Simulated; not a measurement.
Method: DFT PBE, scalar-relativistic, plane waves, PAW. Cutoff 420 eV, Γ-centred meshes of about 0.25 Å⁻¹ or finer for metals and 0.3 Å⁻¹ for insulators (2π included), Gaussian smearing. No spin polarisation.

These are static total energies at zero pressure.

Compare these two cells of MoW2C4, each relaxed at this level.

1.

```
CELL_PARAMETERS angstrom
2.78409 0.00000 0.00000
-1.39204 2.41109 0.00000
0.00000 0.00000 10.72043
ATOMIC_POSITIONS crystal
Mo 0.00000 0.00000 0.00000
W 0.00000 0.00000 0.26643
W 0.00000 0.00000 0.73357
C 0.33333 0.66667 0.50000
C 0.66667 0.33333 0.50000
C 0.33333 0.66667 0.13624
C 0.33333 0.66667 0.86376
```

2.

```
CELL_PARAMETERS angstrom
4.29019 0.00000 0.00000
0.00000 4.29019 0.00000
0.00000 0.00000 4.27874
ATOMIC_POSITIONS crystal
Mo 0.50000 0.50000 0.00000
W 0.00000 0.50000 0.50000
W 0.50000 0.00000 0.50000
C 0.00000 0.50000 0.00000
C 0.50000 0.00000 0.00000
C 0.00000 0.00000 0.50000
C 0.50000 0.50000 0.50000
```

Task: Which would you expect to be lower, and how large is the difference?

Result: Cell 2 is lower, by 67 meV/atom. Cell 1 has space group P-6m2 (No. 187), 10.3 Å³/atom and no gap on its mesh; cell 2 has space group P4/mmm (No. 123), 11.3 Å³/atom and no gap. Counting C atoms around Mo and W (those within 1.25 times the shortest such distance or 1.15 times the sum of covalent radii), cell 1 has Mo 6, W 3 and cell 2 has Mo 6, W 6. Cell 1 holds C–C nets (shortest 1.61 Å); in cell 2 the shortest C–C distance is 3.03 Å. The lower one is the more open, so pressure narrows the difference. Even the lower one lies +0.56 eV/atom against the reference forms of the elements (uncorrected), so neither is stable at this level. Both come from trial cells of a structure search, whose lowest cell (Cmc2_1, 11.3 Å³/atom) lies 100 meV/atom below the lower of the two.

These runs have no spin–orbit coupling, which can matter for W. Trial moments fell under 0.15 μB along the way in P-6m2 and P4/mmm; another start might hold them. With atoms moved at random, cell 2 came back. Cell 1 had no clear such test and can be a saddle point. Some structure types and database cells were kept out of the candidates from the start, so a known form may be missing.

Wall times, where recorded: PBE single point (2 runs, 7 atoms), 11 to 14 s each on one thread; PBE cell relaxation (3 runs, 7 to 14 atoms), 52 s to 2.2 min each on 1 to 4 threads. They ran on Intel Xeon at 2.7 GHz. Launch command of the longest: `dft run input.yaml --threads 4 --pin off --max-ram 10240MiB --backend cpu --events-out ev --progress --plain --runs-dir out`. This isn't a like-for-like benchmark. The hosts were shared, so the times are rough. The program was a development build.
